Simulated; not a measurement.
## Na started on a Zn site next to Zn started on a Ge site in chalcopyrite ZnGeAs2, 64 atoms, charge 0

Theory: DFT, PBEsol, PAW, plane waves.

Command:

```sh
dft run in.yaml --threads 8 --pin off --max-ram 118750MiB --runs-dir r --events-out ev --progress --plain --backend cuda --devices 0,
```

The input less its lattice and atoms (starting moments on atoms near the defect: 1 μB in all):

```yaml
crystal:
  symmetry: { detect: false }
kpoints:
  mp_grid: { grid: [1, 1, 1], shift: [0.25, 0.25, 0.25] }
hamiltonian:
  xc: pbesol
magnetization:
  spin_polarized: true
scf:
  occupations: { method: fermi_dirac, width: 0.01 }
relax:
  f_tol: 0.03
  max_steps: 80
  escape_saddle: false
  adjacent_minimum: "off"
output:
  forces: true
  eigenvalues: true
  populations: true
```

Start:

```xyz
64
Lattice="11.3094 -0.0011 -0.0003 -0.0011 11.3094 -0.0003 -0.0003 -0.0003 11.1844" Properties=species:S:1:pos:R:3 pbc="T T T"
Zn    0.0053   11.2819   11.1831
Zn   11.2792    5.6772    0.0101
Zn    5.6566    0.0041   11.1752
Zn    5.6576    5.6543   11.1689
Zn    0.0051    2.8109    2.8197
Zn   11.3048    8.4785    2.7999
Zn    5.6592    8.5059    2.8125
Zn    5.6666    0.0074    5.5790
Zn    2.8173   -0.0002    8.4329
Zn    2.7873    5.6325    8.3900
Zn    8.4484   11.2915    8.3910
Zn    8.4475    5.6548    8.3700
Zn    2.8533    2.8370    5.5741
Zn    2.8110    8.4723    5.5829
Zn    8.5050    2.8266    5.6000
Zn    8.4380    8.4862    5.5987
Na    5.6486    2.8255    2.7834
Ge   11.3017    0.0086    5.5906
Ge   11.2709    5.6372    5.6003
Ge    5.6700    5.6451    5.6010
Ge    2.8272    0.0093    2.7946
Ge    2.8284    5.6427    2.8194
Ge    8.4901   11.3042    2.7967
Ge    8.5038    5.6460    2.8092
Ge    2.8530    2.8209    0.0244
Ge    2.8162    8.5166   11.1631
Ge    8.4768    2.7892   11.1633
Ge    8.4786    8.4561    0.0104
Ge   11.2951    2.8135    8.3760
Ge    0.0027    8.4502    8.3966
Ge    5.6698    2.8326    8.3681
Ge    5.6422    8.4901    8.3670
As    1.3977    1.4141    1.4216
As    1.4156    7.0535    1.3778
As    7.0960    1.4082    1.4088
As    7.1012    7.0279    1.3968
As    1.4250    1.4008    6.9760
As    1.4037    7.0640    7.0191
As    7.0815    1.4230    6.9964
As    7.0940    7.0847    6.9847
As    4.2223    4.2520    1.3985
As    4.2416    9.8923    1.3738
As    9.8865    4.2741    1.3597
As    9.9036    9.8910    1.4053
As    4.2259    1.3804    4.1801
As    4.2284    7.0404    4.2157
As    9.8894    1.4161    4.1716
As    9.8514    7.0580    4.2089
As    1.4315    4.2588    4.2012
As    1.4523    9.8759    4.1841
As    7.0867    4.2201    4.1850
As    7.0903    9.9097    4.1634
As    4.2559    4.2764    6.9675
As    4.2330    9.9418    6.9915
As    9.9214    4.2531    6.9612
As    9.8893    9.8814    6.9883
As    1.4283    4.2550    9.8024
As    1.3955    9.8854    9.7870
As    7.0807    4.2613    9.7657
As    7.0796    9.8788    9.7909
As    4.2368    1.3748    9.8340
As    4.2686    7.0409    9.7717
As    9.8803    1.4020    9.7939
As    9.9247    7.0798    9.7805
```

Steps:

```json
{"step": "start", "energy less the first (eV)": "0.000", "largest force component (eV/Å)": "0.976"}
{"step": "1", "energy less the first (eV)": "-0.937", "largest force component (eV/Å)": "0.408"}
{"step": "2", "energy less the first (eV)": "-1.069", "largest force component (eV/Å)": "0.131"}
{"step": "3", "energy less the first (eV)": "-1.120", "largest force component (eV/Å)": "0.084"}
{"step": "4", "energy less the first (eV)": "-1.139", "largest force component (eV/Å)": "0.055"}
{"step": "5", "energy less the first (eV)": "-1.144", "largest force component (eV/Å)": "0.041"}
{"step": "6", "energy less the first (eV)": "-1.145", "largest force component (eV/Å)": "0.013"}
```

A structure on the way, about -1.07 eV from the start:

```xyz
64
Lattice="11.3094 -0.0011 -0.0003 -0.0011 11.3094 -0.0003 -0.0003 -0.0003 11.1844" Properties=species:S:1:pos:R:3 pbc="T T T"
Zn    0.0033    0.0134   11.1417
Zn   11.2863    5.6540   11.1823
Zn    5.6485   -0.0008   11.1759
Zn    5.6801    5.6558    0.0040
Zn   11.3054    2.8077    2.8049
Zn    0.0000    8.4719    2.7948
Zn    5.7007    8.4927    2.7972
Zn    5.6884   11.2690    5.6094
Zn    2.8523   11.3023    8.4034
Zn    2.8438    5.6356    8.3826
Zn    8.4555    0.0467    8.3610
Zn    8.4498    5.6202    8.3867
Zn    2.7994    2.8701    5.5909
Zn    2.8446    8.4952    5.6216
Zn    8.4613    2.8070    5.6218
Zn    8.4541    8.4874    5.5689
Na    5.5773    2.6927    2.8273
Ge    0.0073    0.0055    5.5817
Ge   11.3048    5.6677    5.6125
Ge    5.6961    5.6946    5.6012
Ge    2.7660    0.0003    2.8083
Ge    2.7968    5.7334    2.8018
Ge    8.5488   11.2248    2.7763
Ge    8.5118    5.6867    2.8446
Ge    2.8053    2.8545   11.1673
Ge    2.8634    8.4962    0.0137
Ge    8.5539    2.8117   11.1687
Ge    8.4945    8.4890   11.1761
Ge    0.0137    2.8548    8.3516
Ge    0.0008    8.4925    8.3785
Ge    5.7177    2.8132    8.3709
Ge    5.6521    8.5125    8.3943
As    1.3692    1.4101    1.3618
As    1.3694    7.0997    1.3664
As    7.2224    1.2792    1.2997
As    7.0793    7.0556    1.3897
As    1.4450    1.3974    6.9956
As    1.4349    7.0650    6.9953
As    7.0324    1.3851    6.9543
As    7.0763    7.0946    7.0217
As    4.1216    4.3561    1.3378
As    4.2517    9.9088    1.4317
As    9.9136    4.2458    1.4251
As    9.9765    9.8552    1.3536
As    4.0324    1.1953    4.4114
As    4.2583    7.1086    4.1990
As    9.8820    1.4076    4.1913
As    9.9308    7.1119    4.2094
As    1.3834    4.2582    4.1767
As    1.3797    9.8406    4.2059
As    7.1252    4.3081    4.2494
As    7.0767    9.8911    4.1705
As    4.2688    4.2375    6.9783
As    4.2215    9.8917    7.0053
As    9.8692    4.2251    6.9655
As    9.8671    9.8952    6.9776
As    1.3896    4.2568    9.7605
As    1.4187    9.8941    9.7875
As    7.0727    4.2221    9.8250
As    7.0720    9.9194    9.7816
As    4.2484    1.4291    9.7776
As    4.2426    7.0415    9.7937
As    9.9276    1.4023    9.7275
As    9.8733    7.0396    9.7522
```

End:

```
Zn Na Ge As
1.0
    11.30935   -0.00115   -0.00026
    -0.00115   11.30935   -0.00026
    -0.00026   -0.00026   11.18436
Zn Na Ge As
16 1 15 32
Direct
  0.00066 0.00202 0.99659
  0.99951 0.50117 0.99841
  0.50016 0.00153 0.99938
  0.50136 0.49783 0.00246
  0.99966 0.24899 0.24995
  0.99890 0.74434 0.24773
  0.50468 0.75007 0.24914
  0.50606 0.99620 0.50052
  0.25267 0.99923 0.75202
  0.25207 0.50052 0.74974
  0.74749 0.00637 0.74704
  0.74994 0.49820 0.74830
  0.24661 0.26031 0.49991
  0.25101 0.75318 0.50360
  0.74444 0.25261 0.49807
  0.74739 0.75258 0.49625
  0.48457 0.21062 0.27075
  0.00062 0.00127 0.49860
  0.99993 0.50175 0.50100
  0.50482 0.50355 0.49935
  0.24165 0.99790 0.24903
  0.25332 0.50528 0.24960
  0.75675 0.99522 0.24703
  0.75123 0.50214 0.25156
  0.25227 0.25574 0.00100
  0.25302 0.75262 0.00046
  0.75563 0.25163 0.99764
  0.75169 0.75236 0.99831
  0.00168 0.25258 0.74757
  0.99992 0.75225 0.74820
  0.50511 0.24952 0.74912
  0.50075 0.75095 0.75121
  0.12256 0.12679 0.12101
  0.12532 0.62547 0.12182
  0.63846 0.11747 0.11594
  0.62648 0.62477 0.12187
  0.12872 0.12402 0.62564
  0.12661 0.62575 0.62517
  0.62206 0.12540 0.62115
  0.62728 0.62774 0.62656
  0.37656 0.37671 0.12927
  0.37678 0.87687 0.12767
  0.87737 0.37696 0.12574
  0.88305 0.87187 0.12124
  0.33952 0.09134 0.41144
  0.37700 0.63019 0.37661
  0.87357 0.12651 0.37465
  0.87554 0.62722 0.37581
  0.12318 0.37862 0.37077
  0.11907 0.86791 0.37461
  0.62255 0.37857 0.36942
  0.62576 0.87654 0.36999
  0.37832 0.37672 0.62450
  0.37479 0.87472 0.62809
  0.87365 0.37341 0.62140
  0.87195 0.87699 0.62314
  0.12506 0.37747 0.87317
  0.12525 0.87545 0.87482
  0.62572 0.37628 0.87643
  0.62561 0.87808 0.87373
  0.37534 0.12731 0.87484
  0.37579 0.62288 0.87708
  0.87752 0.12496 0.87059
  0.87433 0.62446 0.87162
```

The calculation finished and met its thresholds.

Time: 23 s of wall time on one NVIDIA GB300 with 8 processor threads, on a host shared with other runs; peak host memory 2.5 GiB.

Question: How much energy did the relaxation gain, and which atom moved most?

Answer: 1.15 eV in 6 steps, from a start with small random displacements; atom 45 (As) moved 0.67 Å, the median atom 0.06 Å (drift of the whole cell removed).

The moment started at 1 μB and ended at 0.8 μB; no other spin state is shown. The one k point has no symmetry partners, which can distort the end along one axis.
